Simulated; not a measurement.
# EuF2 (fluorite): exact exchange against the cheap answer (a further series)

How far do hybrid functionals move EuF2 (fluorite) from its cheap description, and at what price?

Program: an electronic-structure code. Level of theory: DFT at several levels, plane waves, PAW. These are calculated values, not measurements.

2 further runs of the same task are left out: 1 that didn't finish, 1 set aside as unsound or not needed.

### 1 The system as given

The structure is cubic, space group Fm-3m (No. 225). Conventional cell: a = 5.796 Å, b = 5.796 Å, c = 5.796 Å, α = 90.00°, β = 90.00°, γ = 90.00°. Eu (site symmetry m-3m) has 8 F at 2.51 Å as nearest neighbours. Around F (site symmetry -43m) lie 4 Eu at 2.51 Å.

As a file:

```
CELL_PARAMETERS angstrom
0.00000 2.89800 2.89800
2.89800 0.00000 2.89800
2.89800 2.89800 0.00000
ATOMIC_POSITIONS crystal
Eu 0.00000 0.00000 0.00000
F 0.25000 0.25000 0.25000
F 0.75000 0.75000 0.75000
```

An earlier run on this cell at PBE+U (U_eff = 6 eV on Eu 4f) gave 4.24 GPa at 16.226 Å³/atom (8×8×8 mesh), gap on the mesh 2.52 eV, moments in the atoms' spheres Eu 6.77 μB. The cell is compressed at this level.

The cell stays fixed from here on.

Levels to run, all on a 4×4×4 mesh: r²SCAN0; PBE0 form (fraction 0.15); HSE06 form (screening 0.3 Å⁻¹). Hardware: 4 threads of Intel Xeon Platinum 8259CL at 2.50GHz (Skylake/Cascade Lake), shared host.

An earlier series ran PBE with U = 6 eV on Eu 4f on this mesh: volume 16.226 Å³/atom, pressure 4.23 GPa, gap on the mesh 2.52 eV, moments in the atoms' spheres Eu 6.77 μB.

### 2 r²SCAN0

input.yaml

```yaml
crystal:
  lattice:
    - [0.0, 2.897999016, 2.897999016]
    - [2.897999016, 0.0, 2.897999016]
    - [2.897999016, 2.897999016, 0.0]
  atoms:
    - { symbol: Eu, position: [0.0, 0.0, 0.0], spin: 7.44 }
    - { symbol: F, position: [0.25, 0.25, 0.25] }
    - { symbol: F, position: [0.75, 0.75, 0.75] }
basis:
  ecutwfc: 500
  ecutrho_ratio: 4
kpoints:
  mp_grid: { grid: [4, 4, 4] }
hamiltonian:
  xc: r2scan0
scf:
  occupations: { method: gaussian, width: 0.05 }
  n_extra_bands: 14
output:
  forces: true
  stress: true
  eigenvalues: true
  populations: true
  hubbard: { sites: [{ species: Eu, l: f }] }
  dos: { projected: true, de: 0.02 }
magnetization:
  spin_polarized: true
checkpoint:
  read: start.run
  write: ck
  compress: false
  write_wavefunctions: false
  write_every: 100000
```

start.run holds the state of a PBE+U run on this cell.

Launch:

```bash
dft run input.yaml --threads 4 --pin off --max-ram 6144MiB --backend cpu --events-out ev --progress --plain --runs-dir out
```

Further steps of the session: PBE0 form (fraction 0.15); HSE06 form (screening 0.3 Å⁻¹).

What does the calculation give? Wanted: for each run, exact exchange; change of gap; pressure; largest spin moment.

The runs gave:

| level | exact exchange | gap on the mesh (eV) | change of gap (eV) | pressure (GPa) | largest spin moment (μB) | wall time | CPU time |
| --- | --- | --- | --- | --- | --- | --- | --- |
| PBE with U = 6 eV on Eu 4f (earlier series) | 0.00 | 2.52 | 0 | 4.2 | 6.77 | 1.1 s | 2.8 s |
| r²SCAN0 | 0.25 | 3.37 | +0.85 | 0.6 | 6.83 | 21 s | 71 s |
| PBE0 form (fraction 0.15) | 0.15 | 1.77 | -0.75 | 2.7 | 6.78 | 15 s | 50 s |
| HSE06 form (screening 0.3 Å⁻¹) | 0.25 | 2.16 | -0.35 | 2.4 | 6.81 | 17 s | 54 s |

Changes count from PBE with U = 6 eV on Eu 4f. Times are on 4 threads of Intel Xeon Platinum 8259CL at 2.50GHz (Skylake/Cascade Lake), shared host; the hybrid runs also made densities of states.

Against 2.52 eV at PBE with U = 6 eV on Eu 4f, the runs with exact exchange give 1.77 (PBE0 form (fraction 0.15)) to 3.37 eV (r²SCAN0). The pressure spans 0.6 to 4.2 GPa, negative where a level wants a smaller cell on this coarse mesh, whose own error is in all of them. The median run with exact exchange took 19 times the CPU time of the cheap one, which started from a converged state. The cutoffs differ: 500 eV for r²SCAN0, 420 eV otherwise. Gaps are over this coarse mesh alone, and total energies of different levels can't be compared. Open d and f shells can converge to several self-consistent states; these numbers belong to the ones reached here. The program warned that the SCF threshold is loose for the stress of this hybrid run. Spin–orbit coupling is left out, though the cell holds Eu; it splits the 4f levels.
